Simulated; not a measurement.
**Band structure of SrBr$_{2}$**

```
Sr Br
1.0
     0.00000    3.72590    3.72590
     3.72590    0.00000    3.72590
     3.72590    3.72590    0.00000
Sr Br
1 2
Direct
  0.00000 0.00000 0.00000
  0.25000 0.25000 0.25000
  0.75000 0.75000 0.75000
```

Atoms are numbered in the order listed.

The cell was built from the fluorite type and relaxed in the same program, and has space group Fm-3m; it needn't be a known or the stable phase.

Level of theory: DFT, PBE, all-electron LAPW, scalar-relativistic.

Numerical set-up: a Γ-centred 8×8×8 k mesh, Fermi–Dirac smearing of 0.05 eV, basis error target 1 meV/atom, no spin polarisation.

Points in fractions of the reciprocal vectors of this cell: Γ (0, 0, 0), X (0.5, 0, 0.5), U (0.625, 0.25, 0.625), K (0.375, 0.375, 0.75), L (0.5, 0.5, 0.5), W (0.5, 0.25, 0.75). The path joins them by straight lines in the order Γ–X–U–K–Γ–L–W–X; legs that retrace an earlier one aren't tabulated. Energies are in eV from the top of the valence band.

(1) Is there a gap, and where are the band edges?

(2) List the levels between -14 and 7 eV at the symmetry points.

Results:

(1) 4.14 eV, indirect from X (0.5, 0, 0.5) to Γ.

(2) 
Γ: -13.44, -12.71, -2.16 (×3), -0.40 (×3), 4.14, 5.14 (×2)
X: -12.97, -12.96, -2.86, -2.06 (×2), -0.42 (×2), 0.00, 4.53, 5.88, 6.37, 6.81 (×2)
U: -12.98, -12.96, -2.68, -2.06, -1.89, -0.75, -0.61, -0.12, 5.03, 5.95, 6.17, 6.35, 6.95
K: -12.98, -12.96, -2.68, -2.06, -1.89, -0.75, -0.61, -0.12, 5.03, 5.95, 6.17, 6.35, 6.95
L: -13.09, -12.91, -1.66, -1.61 (×2), -1.45, -1.19 (×2), 5.67 (×2), 6.26
W: -12.97 (×2), -2.61, -2.38, -1.33 (×2), -0.33, -0.11, 5.38, 5.79, 6.03 (×2), 6.93

Timing: the run behind this (3 atoms in its input) took 11 s of wall time on one thread (processor not recorded). The program was a development build.
